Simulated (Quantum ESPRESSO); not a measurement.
# CaO (Lime): modes at Γ and the response to a field, part 2 of 4

Which modes does CaO (Lime) have at the zone centre?

Quantum ESPRESSO 7.5; DFT LDA, scalar-relativistic, plane waves, JTH PAW pseudopotentials.

So far. Step 2 (A first look): A gap of 3.5 eV opens on this mesh, so the crystal is taken as an insulator; the start stands at -7.8 GPa. Step 4 (Ground state): The cell stands at -0.35 GPa, close enough for stiff modes, while soft ones can move.

### 5. Zone-centre response

At q = 0 one unit cell holds all displacements; symmetry groups them into irreducible representations that are solved one by one. The response to a field gives ε∞ and the Born charges, which polar modes need.

ph.in reads:

```
phonons
&inputph
   prefix = 'x'
   outdir = './tmp'
   fildyn = 'g.dyn'
   tr2_ph = 1.0d-18
   epsil = .true.
/
0.000000000000 0.000000000000 0.000000000000
```

Run with:

```
> OMP_NUM_THREADS=1 mpirun -n 4 ph.x -nk 4 -in ph.in > ph.out
```

Output:

```text
[banners, grids, parts of the stress and lines that vanish by symmetry left out]
[banner, memory and clock lines left out]
Program PHONON v.7.5

     ./tmp/x.save/

     file Ca.upf: wavefunction(s)  4S 3P 0P 3D 0D renormalized
     file O.upf: wavefunction(s)  0S 2P 0P renormalized

     IMPORTANT: XC functional enforced from input :
     Exchange-correlation= PW
                           (   1   4   0   0   0   0   0)
     Any further DFT definition will be discarded
     Please, verify this is what you really want

     G-vector sticks info

     Reading collected, re-writing distributed wavefunctions in ./tmp/

     Number and degeneracy of irreps per q-point
       N         xq(1)         xq(2)         xq(3)   N irreps
       1   0.000000000   0.000000000   0.000000000       2
        3   3

     Calculation of q =    0.0000000   0.0000000   0.0000000

     phonons

     bravais-lattice index     =            2
     lattice parameter (alat)  =       8.8957  a.u.
     unit-cell volume          =     175.9845 (a.u.)^3
     number of atoms/cell      =            2
     number of atomic types    =            2
     kinetic-energy cut-off    =      60.0000  Ry
     charge density cut-off    =     480.0000  Ry
     convergence threshold     =      1.0E-18
     beta                      =       0.7000
     number of iterations used =            4
     Exchange-correlation= PW
                           (   1   4   0   0   0   0   0)

     celldm(1)=    8.89566  celldm(2)=    0.00000  celldm(3)=    0.00000
     celldm(4)=    0.00000  celldm(5)=    0.00000  celldm(6)=    0.00000

     crystal axes: (cart. coord. in units of alat)
               a(1) = ( -0.5000  0.0000  0.5000 )
               a(2) = (  0.0000  0.5000  0.5000 )
               a(3) = ( -0.5000  0.5000  0.0000 )

     reciprocal axes: (cart. coord. in units 2 pi/alat)
               b(1) = ( -1.0000 -1.0000  1.0000 )
               b(2) = (  1.0000  1.0000  1.0000 )
               b(3) = ( -1.0000  1.0000 -1.0000 )

     Atoms inside the unit cell:

     Cartesian axes

     site n.  atom      mass           positions (alat units)
        1  Ca     40.0780   tau(    1) = (    0.00000    0.00000    0.00000  )
        2  O      15.9990   tau(    2) = (   -0.50000    0.50000    0.50000  )

     Computing dynamical matrix for
                    q = (   0.0000000   0.0000000   0.0000000 )

     49 Sym.Ops. (with q -> -q+G )

     G cutoff =  962.1391  (  30923 G-vectors)     FFT grid: ( 45, 45, 45)
     G cutoff =  481.0695  (  11017 G-vectors)  smooth grid: ( 32, 32, 32)
     number of k points=    29
                       cart. coord. in units 2pi/alat
        k(    1) = (   0.0000000   0.0000000   0.0000000), wk =   0.0039062
        k(    2) = (  -0.1250000   0.1250000  -0.1250000), wk =   0.0312500
        k(    3) = (  -0.2500000   0.2500000  -0.2500000), wk =   0.0312500
        [... further k-points left out ...]

     PseudoPot. # 1 for Ca read from file:
     ./pseudo/Ca.upf
     Pseudo is Projector augmented-wave + core cor, Zval = 10.0
     Shape of augmentation charge: SINC**2
     Using radial grid of 1017 points,  6 beta functions with:
                l(1) =   0
                l(2) =   0
                l(3) =   1
                l(4) =   1
                l(5) =   2
                l(6) =   2
     Q(r) pseudized with 0 coefficients

     PseudoPot. # 2 for O  read from file:
     ./pseudo/O.upf
     Pseudo is Projector augmented-wave + core cor, Zval =  6.0
     Shape of augmentation charge: SINC**2
     Using radial grid of  943 points,  4 beta functions with:
                l(1) =   0
                l(2) =   0
                l(3) =   1
                l(4) =   1
     Q(r) pseudized with 0 coefficients

     Mode symmetry, O_h (m-3m)  point group:

     Electric field:
     Dielectric constant
     Born effective charges as d Force / d E

     Atomic displacements:
     There are    2 irreducible representations

     Representation     1      3 modes -  To be done

     Representation     2      3 modes -  To be done

     Alpha used in Ewald sum =   2.8000

     Electric Fields Calculation

      iter #   1   av.it.:   5.8
      thresh= 1.000E-02 alpha_mix =  0.700 |ddv_scf|^2 =  1.103E-08

      iter #   2   av.it.:  12.1
      thresh= 1.050E-05 alpha_mix =  0.700 |ddv_scf|^2 =  8.033E-10

      iter #   3   av.it.:  11.8
      thresh= 2.834E-06 alpha_mix =  0.700 |ddv_scf|^2 =  2.429E-11

      iter #   4   av.it.:  11.7
      thresh= 4.928E-07 alpha_mix =  0.700 |ddv_scf|^2 =  6.390E-13

      iter #   5   av.it.:  11.4
      thresh= 7.994E-08 alpha_mix =  0.700 |ddv_scf|^2 =  1.151E-14

      iter #   6   av.it.:  11.4
      thresh= 1.073E-08 alpha_mix =  0.700 |ddv_scf|^2 =  3.899E-17

      iter #   7   av.it.:  11.4
      thresh= 6.244E-10 alpha_mix =  0.700 |ddv_scf|^2 =  1.747E-18

      iter #   8   av.it.:  11.7
      thresh= 1.322E-10 alpha_mix =  0.700 |ddv_scf|^2 =  1.639E-21

     End of electric fields calculation

          Dielectric constant in cartesian axis

          (       3.877333360       0.000000000      -0.000000000 )
          (       0.000000000       3.877333360      -0.000000000 )
          (       0.000000000      -0.000000000       3.877333360 )

          Effective charges (d Force / dE) in cartesian axis without acoustic sum rule applied (asr)

           atom    1  Ca    Mean Z*:        2.37408
      Ex  (        2.37408       -0.00000       -0.00000 )
      Ey  (       -0.00000        2.37408        0.00000 )
      Ez  (        0.00000        0.00000        2.37408 )
           atom    2  O     Mean Z*:       -2.36928
      Ex  (       -2.36928        0.00000        0.00000 )
      Ey  (        0.00000       -2.36928       -0.00000 )
      Ez  (        0.00000       -0.00000       -2.36928 )

          Effective charges Sum: Mean:        0.00480
              0.00480        0.00000        0.00000
              0.00000        0.00480        0.00000
              0.00000       -0.00000        0.00480

          Effective charges (d Force / dE) in cartesian axis with asr applied:
           atom    1  Ca    Mean Z*:        2.37168
      E*x (        2.37168       -0.00000       -0.00000 )
      E*y (       -0.00000        2.37168        0.00000 )
      E*z (       -0.00000        0.00000        2.37168 )
           atom    2  O     Mean Z*:       -2.37168
      E*x (       -2.37168        0.00000        0.00000 )
      E*y (        0.00000       -2.37168       -0.00000 )
      E*z (        0.00000       -0.00000       -2.37168 )

     Representation #   1 modes #   1   2   3

     Self-consistent Calculation

      iter #   1   av.it.:   6.4
      thresh= 1.000E-02 alpha_mix =  0.700 |ddv_scf|^2 =  5.291E-07

      iter #   2   av.it.:  11.7
      thresh= 7.274E-05 alpha_mix =  0.700 |ddv_scf|^2 =  6.772E-09

      iter #   3   av.it.:  12.1
      thresh= 8.229E-06 alpha_mix =  0.700 |ddv_scf|^2 =  2.211E-10

      iter #   4   av.it.:  12.0
      thresh= 1.487E-06 alpha_mix =  0.700 |ddv_scf|^2 =  4.573E-13

      iter #   5   av.it.:  11.9
      thresh= 6.762E-08 alpha_mix =  0.700 |ddv_scf|^2 =  1.306E-15

      iter #   6   av.it.:  11.5
      thresh= 3.614E-09 alpha_mix =  0.700 |ddv_scf|^2 =  4.780E-17

      iter #   7   av.it.:  12.1
      thresh= 6.914E-10 alpha_mix =  0.700 |ddv_scf|^2 =  7.016E-20

     End of self-consistent calculation

     Convergence has been achieved

     Representation #   2 modes #   4   5   6

     Self-consistent Calculation

      iter #   1   av.it.:   7.1
      thresh= 1.000E-02 alpha_mix =  0.700 |ddv_scf|^2 =  1.073E-06

      iter #   2   av.it.:  12.1
      thresh= 1.036E-04 alpha_mix =  0.700 |ddv_scf|^2 =  1.012E-07

      iter #   3   av.it.:  11.9
      thresh= 3.181E-05 alpha_mix =  0.700 |ddv_scf|^2 =  2.103E-10

      iter #   4   av.it.:  11.4
      thresh= 1.450E-06 alpha_mix =  0.700 |ddv_scf|^2 =  3.147E-12

      iter #   5   av.it.:  11.5
      thresh= 1.774E-07 alpha_mix =  0.700 |ddv_scf|^2 =  1.589E-14

      iter #   6   av.it.:  12.0
      thresh= 1.261E-08 alpha_mix =  0.700 |ddv_scf|^2 =  5.377E-17

      iter #   7   av.it.:  11.8
      thresh= 7.333E-10 alpha_mix =  0.700 |ddv_scf|^2 =  5.831E-18

      iter #   8   av.it.:  11.9
      thresh= 2.415E-10 alpha_mix =  0.700 |ddv_scf|^2 =  1.733E-20

     End of self-consistent calculation

     Convergence has been achieved

     Number of q in the star =    1
     List of q in the star:
          1   0.000000000   0.000000000   0.000000000

          Dielectric constant in cartesian axis

          (       3.877333360       0.000000000      -0.000000000 )
          (       0.000000000       3.877333360      -0.000000000 )
          (       0.000000000      -0.000000000       3.877333360 )

          Effective charges (d Force / dE) in cartesian axis without acoustic sum rule applied (asr)

           atom    1  Ca    Mean Z*:        2.37408
      Ex  (        2.37408       -0.00000       -0.00000 )
      Ey  (       -0.00000        2.37408        0.00000 )
      Ez  (        0.00000        0.00000        2.37408 )
           atom    2  O     Mean Z*:       -2.36928
      Ex  (       -2.36928        0.00000        0.00000 )
      Ey  (        0.00000       -2.36928       -0.00000 )
      Ez  (        0.00000       -0.00000       -2.36928 )

          Effective charges Sum: Mean:        0.00480
              0.00480        0.00000        0.00000
              0.00000        0.00480        0.00000
              0.00000       -0.00000        0.00480

          Effective charges (d Force / dE) in cartesian axis with asr applied:
           atom    1  Ca    Mean Z*:        2.37168
      E*x (        2.37168       -0.00000       -0.00000 )
      E*y (       -0.00000        2.37168        0.00000 )
      E*z (       -0.00000        0.00000        2.37168 )
           atom    2  O     Mean Z*:       -2.37168
      E*x (       -2.37168        0.00000        0.00000 )
      E*y (        0.00000       -2.37168       -0.00000 )
      E*z (        0.00000       -0.00000       -2.37168 )

     Diagonalizing the dynamical matrix

     q = (    0.000000000   0.000000000   0.000000000 )

 **************************************************************************
     freq (    1) =       0.012247 [THz] =       0.408507 [cm-1]
     freq (    2) =       0.012247 [THz] =       0.408507 [cm-1]
     freq (    3) =       0.012247 [THz] =       0.408507 [cm-1]
     freq (    4) =       8.712443 [THz] =     290.615810 [cm-1]
     freq (    5) =       8.712443 [THz] =     290.615810 [cm-1]
     freq (    6) =       8.712443 [THz] =     290.615810 [cm-1]
 **************************************************************************

     Mode symmetry, O_h (m-3m)  point group:

     freq (   1-   3) =          0.4  [cm-1]   --> T_1u G_15  G_4- I
     freq (   4-   6) =        290.6  [cm-1]   --> T_1u G_15  G_4- I
```

Run time: 50 s. Hardware: 4 MPI ranks of Arm Neoverse V1, shared host.

Read from the output:

```
miss of the charge sum rule                                       : 0.004800 e
largest acoustic frequency at the zone centre before the sum rule : 0.41 cm⁻¹
highest optical zone-centre mode (no LO-TO term)                  : 290.6 cm⁻¹
lowest optical zone-centre mode                                   : 290.6 cm⁻¹
mean high-frequency dielectric constant                           : 3.877
largest Born charge in size (third of the trace)                  : 2.374 e
```

Born charge (rows field, columns displacement), before the sum rule (e), principal values of the symmetric part by kind of site:

```csv
atom,atoms with these values,low,middle,high,mean
Ca1,1,2.37,2.37,2.37,2.37
O2,1,-2.37,-2.37,-2.37,-2.37
```

In full for Ca1:

```
2.37 0.00 0.00
0.00 2.37 0.00
0.00 0.00 2.37
```

High-frequency dielectric tensor:

```
3.88 0.00 0.00
0.00 3.88 0.00
0.00 0.00 3.88
```

The acoustic modes at Γ come out as far as 0.4 cm⁻¹ from zero, where they should vanish, a small numerical error; the Born charges miss their sum rule by 0.0048 e, which is good.

### 6. Modes with the sum rule

A rigid shift of the crystal must cost nothing, but grids and finite bases break this; the acoustic sum rule is imposed before the matrix is diagonalised again. With Born charges the intensities follow, and the static dielectric tensor.

dynmat.in reads:

```
&input
   fildyn = 'g.dyn'
   asr = 'simple'
   fileig = 'dynmat.eig'
   lperm = .true.
/
```

Run with:

```
> dynmat.x -in dynmat.in > dynmat.out
```

Output:

```text
[banner, memory and clock lines left out]
Program DYNMAT v.7.5

     Reading Dynamical Matrix from file g.dyn
     ...Force constants read
     ...epsilon and Z* read
     A direction for q was not specified:TO-LO splitting will be absent

     Polarizability (A^3 units)
     multiply by 0.510436 for Clausius-Mossotti correction
         5.971154    0.000000    0.000000
         0.000000    5.971154   -0.000000
        -0.000000   -0.000000    5.971154

     IR activities are in (D/A)^2/amu units

# mode   [cm-1]    [THz]      IR
    1      0.00    0.0000    0.0000
    2      0.00    0.0000    0.0000
    3      0.00    0.0000    0.0000
    4    290.61    8.7121   11.3493
    5    290.61    8.7121   11.3493
    6    290.61    8.7121   11.3493

Electronic dielectric permittivity tensor (relative, adimensional)
         3.877333    0.000000    0.000000
         0.000000    3.877333   -0.000000
        -0.000000   -0.000000    3.877333

 ... with zone-center polar mode contributions
        14.868293    0.000000    0.000000
         0.000000   14.868293    0.000000
         0.000000    0.000000   14.868293
```

Run time: 0.45 s. Hardware: 1 thread.

Numbers from this step:

```
mean static dielectric constant : 14.87
```

Unit eigenvectors of the mass-weighted matrix after the sum rule; no LO-TO term. Modes at Γ, with each element's share of the kinetic energy:

```csv
mode,frequency (cm⁻¹),symmetry,Ca %,O %
1,0.0,acoustic,71,29
2,0.0,acoustic,71,29
3,0.0,acoustic,71,29
4,290.6,T1u,29,71
5,290.6,T1u,29,71
6,290.6,T1u,29,71
```

Displacements in mode 6 (290.6 cm⁻¹), the largest set to 1:
```
Ca1 -0.40  0.00  0.00
O2   1.00  0.00  0.00
```

Degenerate modes summed, no LO-TO term. Lines of the infrared spectrum (strongest = 100):

```csv
position (cm⁻¹),lines merged,label,"IR intensity, relative"
291,3,T1u,100
```

Static dielectric tensor (ions relaxed, fixed cell):

```
14.87  0.00  0.00
 0.00 14.87  0.00
 0.00  0.00 14.87
```

The rule moves no optical mode by more than 0.1 cm⁻¹.

### 7. Modes along a direction of q (1 0 0)

A longitudinal polar mode sets up a macroscopic field that stiffens it; the term hangs on the direction from which q goes to zero.

dynmat.in reads:

```
&input
   fildyn = 'g.dyn'
   asr = 'simple'
   fileig = 'dynmat.eig'
   q(1) = 1.0
   q(2) = 0.0
   q(3) = 0.0
/
```

Run with:

```
> dynmat.x -in dynmat.in > dynmat.out
```

Output:

```text
[banner, memory and clock lines left out]
Program DYNMAT v.7.5

     Reading Dynamical Matrix from file g.dyn
     ...Force constants read
     ...epsilon and Z* read

     Polarizability (A^3 units)
     multiply by 0.510436 for Clausius-Mossotti correction
         5.971154    0.000000    0.000000
         0.000000    5.971154   -0.000000
        -0.000000   -0.000000    5.971154

     IR activities are in (D/A)^2/amu units

# mode   [cm-1]    [THz]      IR
    1     -0.00   -0.0000    0.0000
    2      0.00    0.0000    0.0000
    3      0.00    0.0000    0.0000
    4    290.61    8.7121   11.3493
    5    290.61    8.7121   11.3493
    6    569.07   17.0604   11.3493
```

Run time: 0.45 s. Hardware: 1 thread.

This step gave:

```
highest mode moved by the LO-TO term : 569.1 cm⁻¹
```

Zone-centre frequencies as printed; negative means imaginary. Modes:

```csv
mode,frequency (cm⁻¹)
1,0
2,0
3,0
4,290.6
5,290.6
6,569.1
```

The field moves one mode, from 291 to 569 cm⁻¹; the others stay.

### 8. Ground state, volume × 0.94

Bonds stiffen under compression, so frequencies follow the volume; the atoms are not relaxed anew.

scf.in reads:

```
&control
   calculation = 'scf'
   prefix = 'x'
   outdir = './tmp'
   pseudo_dir = './pseudo'
   tprnfor = .true.
   tstress = .true.
/
&system
   ibrav = 2
   celldm(1) = 8.71406499
   nat = 2
   ntyp = 2
   ecutwfc = 60.0
   ecutrho = 480.0
   occupations = 'fixed'
   nbnd = 10
/
&electrons
   conv_thr = 1.0d-12
   mixing_beta = 0.7
   electron_maxstep = 100
/
ATOMIC_SPECIES
 Ca     40.0780  Ca.upf
 O      15.9990  O.upf
ATOMIC_POSITIONS crystal
 Ca     0.000000000   0.000000000   0.000000000
 O      0.500000000   0.500000000   0.500000000
K_POINTS automatic
 8 8 8 0 0 0
```

Run with:

```
> OMP_NUM_THREADS=1 mpirun -n 4 pw.x -nk 4 -in scf.in > scf.out
```

Output:

```text
[banners, grids, parts of the stress and lines that vanish by symmetry left out]
[banner, memory and clock lines left out]
Program PWSCF v.7.5

[...]
kinetic-energy cutoff     =      60.0000  Ry
     charge density cutoff     =     480.0000  Ry
     scf convergence threshold =      1.0E-12
[...]
Exchange-correlation= SLA PW NOGX NOGC
                           (   1   4   0   0   0   0   0)
[...]
48 Sym. Ops., with inversion, found
[...]
number of k points=    29
[...]
End of self-consistent calculation
[...]
highest occupied, lowest unoccupied level (ev):     8.7913   12.1754
!    total energy              =    -171.23822526 Ry
[...]
convergence has been achieved in  33 iterations
[...]
atom    1 type  1   force =     0.00000000    0.00000000    0.00000000
     atom    2 type  2   force =    -0.00000000   -0.00000000   -0.00000000
     Total force =     0.000000     Total SCF correction =     0.000000
[...]
total   stress  (Ry/bohr**3)                   (kbar)     P=       87.68
[...]
XML data file, charge density, pseudopotentials, collected wavefunctions
```

Wall time 7.7 s (4 MPI ranks); 30 s of CPU time.

This step gave:

* volume per atom: 12.26 Å³
* pressure: 8.768 GPa
* gap on the k-mesh: 3.384 eV

(Part 2 of 4 ends here.)

[Host names and launcher messages were left out of these logs when they were recorded.]

[Logs are printed without paths, hosts, clocks, repeated set-up lines and the standing remarks that a program may print on its own settings, such as how far it seeks lower states.]

[Hosts, paths, dates, database ids (printed as entryN), source tags and the programs' standing remarks are cut or masked in the printed files.]
